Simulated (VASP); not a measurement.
A VASP 6.6.1 single-point calculation on GeSe

INCAR

```
ENCUT = 700
IBRION = -1
LREAL = .FALSE.
LWAVE = .FALSE.
EDIFF = 1E-7
GGA = PE
ISIF = 2
LCHARG = .FALSE.
NELM = 50
LASPH = .TRUE.
SIGMA = 0.02
NBANDS = 17
NSW = 0
PREC = Accurate
ISMEAR = -1
```

KPOINTS

```
KPOINTS created by Atomic Simulation Environment
0
Gamma
12 12 12
0 0 0
```

POSCAR

```
Ge Se
 1.0000000000000000
     0.0000000000000000    2.8952172824000000    2.8952172824000000
     2.8952172824000000    0.0000000000000000    2.8952172824000000
     2.8952172824000000    2.8952172824000000    0.0000000000000000
 Ge  Se
   1   1
Cartesian
  0.0000000000000000  0.0000000000000000  0.0000000000000000
  2.8952172824000000  2.8952172824000000  2.8952172824000000
```

The recommended PBE PAW datasets give the neutral cell 20 valence electrons.

Command

```
mpirun -np 1 vasp_std
```

**Question.** How does this run end, and what does it give?

**Answer.** It converged. Results: gap between bands v and c on the k mesh 0.14 eV; least direct gap on the k mesh 0.14 eV; pressure -3.3 GPa. Band v is the last that the valence electrons fill when counted band by band, and c is the next.

OSZICAR

```
N       E                     dE             d eps       ncg     rms          rms(c)
DAV:   1     0.131790203390E+03    0.13179E+03   -0.11774E+04  2658   0.275E+03
DAV:   2     0.868745582240E+01   -0.12310E+03   -0.11846E+03  2568   0.514E+02
DAV:   3    -0.806508478481E+01   -0.16753E+02   -0.16575E+02  2937   0.113E+02
DAV:   4    -0.854370016307E+01   -0.47862E+00   -0.47806E+00  2957   0.191E+01
DAV:   5    -0.855016083295E+01   -0.64607E-02   -0.64600E-02  3116   0.266E+00    0.269E+00
DAV:   6    -0.840973375503E+01    0.14043E+00   -0.39347E-01  3470   0.382E+00    0.154E+00
DAV:   7    -0.841204859234E+01   -0.23148E-02   -0.58050E-02  2772   0.116E+00    0.829E-01
DAV:   8    -0.841455633087E+01   -0.25077E-02   -0.86918E-03  3219   0.105E+00    0.153E-01
DAV:   9    -0.841422622443E+01    0.33011E-03   -0.15886E-03  3400   0.425E-01    0.493E-02
DAV:  10    -0.841429125896E+01   -0.65035E-04   -0.15669E-04  3042   0.994E-02    0.172E-02
DAV:  11    -0.841429440553E+01   -0.31466E-05   -0.18455E-05  3306   0.614E-02    0.310E-03
DAV:  12    -0.841429462094E+01   -0.21541E-06   -0.19886E-06  3362   0.187E-02    0.104E-03
DAV:  13    -0.841429449430E+01    0.12664E-06   -0.13336E-07  2344   0.484E-03    0.481E-04
DAV:  14    -0.841429446085E+01    0.33457E-07   -0.24820E-08  1741   0.130E-03
   1 F= -.84142945E+01 E0= -.84142830E+01  d E =-.229335E-04
```

On sound settings PBE gives a gap of 0.14 eV on its mesh and a pressure of -3.3 GPa for the intended cell.

Run time: the VASP run behind this (2 atoms in its input) took 55 s of wall time on one MPI rank of Intel Xeon Platinum 8488C. The host was shared with other jobs.
